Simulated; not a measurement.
**Lu4SiF: competing structures**

All numbers below come from DFT PBE, scalar-relativistic, plane waves, PAW. Settings: cutoff 420 eV, Γ-centred meshes spaced at most about 0.3 Å⁻¹, and about 0.25 Å⁻¹ or finer for metals (2π included), Gaussian smearing. No spin polarisation.

Formation energies are uncorrected and refer to the elements' standard structures at the same level (F₂ as a molecule).

These are static total energies at zero pressure. Larger cells and other orderings weren't all tried, so the list isn't exhaustive. The k mesh leaves some 4 meV/atom of noise in the energy of each metallic cell.

Invented guesses were relaxed alike, and ends that match in structure were merged. ΔE counts from the first row. Coordination counts Lu or Si atoms around F (for each partner element, those within 1.25 times its shortest distance or 1.15 times the sum of covalent radii, where it is the nearest in units of that sum or under 1.3; the shortest distance is added where it is long for a bond). The ends were matched against large subsets of the Crystallography Open Database and the Materials Project, so a missing match doesn't prove that a structure is unreported.

```tsv
#	reached from	type and space group	atoms	Å³/atom	coordination	ΔE (meV/atom)	gap on mesh (eV)	in databases
1	SrCaSi4 type (P-3m1)	P-3m1 (No. 164)	6	22.9	F 6	0	0.00	no match
2	random cell	P4/mmm (No. 123)	6	24.3	F 8 from 2.9 Å	317	0.00	no match
3	KLaF4 type (P4/mmm)	P4/mmm (No. 123)	6	24.1	F 8	371	0.00	no match
4	PrCu4Pd type (P-6m2)	P-6m2 (No. 187)	6	30.5	F 15 from 3.9 Å	1040	0.00	no match
5	CeScAl4 type (F-43m)	F-43m (No. 216)	6	25.9	F 12 from 3.5 Å	1040	0.00	no match
6	RbFeF4 type (P4/mmm)	P4/mmm (No. 123)	6	38.8	F 8 from 4.0 Å	1244	0.00	no match
```

The lowest: Space group P-3m1 (No. 164), trigonal, a = 3.614 Å, c = 12.128 Å. Lu on its first site has 3 Si at 2.84 Å and 9 Lu at 3.44–3.61 Å; Lu on its second site has 3 F at 2.52 Å and 12 Lu at 3.44–3.61 Å; Si is surrounded by 6 Lu at 2.84 Å; F has 6 Lu at 2.52 Å. Its energy over the elements is −0.80 eV/atom. A negative formation energy is needed for stability but isn't enough: competing phases decide. An observed structure of this formula, if there is one, may be missing.

```
Lu Si F
1.0
     3.61423    0.00000    0.00000
    -1.80712    3.13002    0.00000
     0.00000    0.00000   12.12806
Lu Si F
4 1 1
Direct
  0.66667 0.33333 0.65870
  0.66667 0.33333 0.11597
  0.33333 0.66667 0.88402
  0.33333 0.66667 0.34130
  0.00000 0.00000 0.50000
  0.00000 0.00000 0.00000
```

The second: Space group P4/mmm (No. 123), tetragonal, a = 4.602 Å, c = 6.888 Å. Lu is surrounded by 2 Si at 2.86 Å, 2 F at 2.89 Å and 6 Lu at 3.25–3.48 Å; Si is surrounded by 8 Lu at 2.86 Å and 2 F at 3.44 Å; F is surrounded by 8 Lu at 2.89 Å and 2 Si at 3.44 Å. Counting Lu or Si atoms around F, the first has F 6 and the second has F 8 from 2.9 Å. Cells relaxed within their symmetry can be saddle points.

Space group P4/mmm (No. 123). a = 4.602 Å, b = 4.602 Å, c = 6.888 Å, α = 90.00°, β = 90.00°, γ = 90.00°
```tsv
atom	site	symmetry	x	y	z
Lu	4i	2mm.	0.0000	0.5000	0.2472
Si	1a	4/mmm	0.0000	0.0000	0.0000
F	1b	4/mmm	0.0000	0.0000	0.5000
```

Some structure types and database cells were kept out of the candidates from the start, so a known form may be missing.
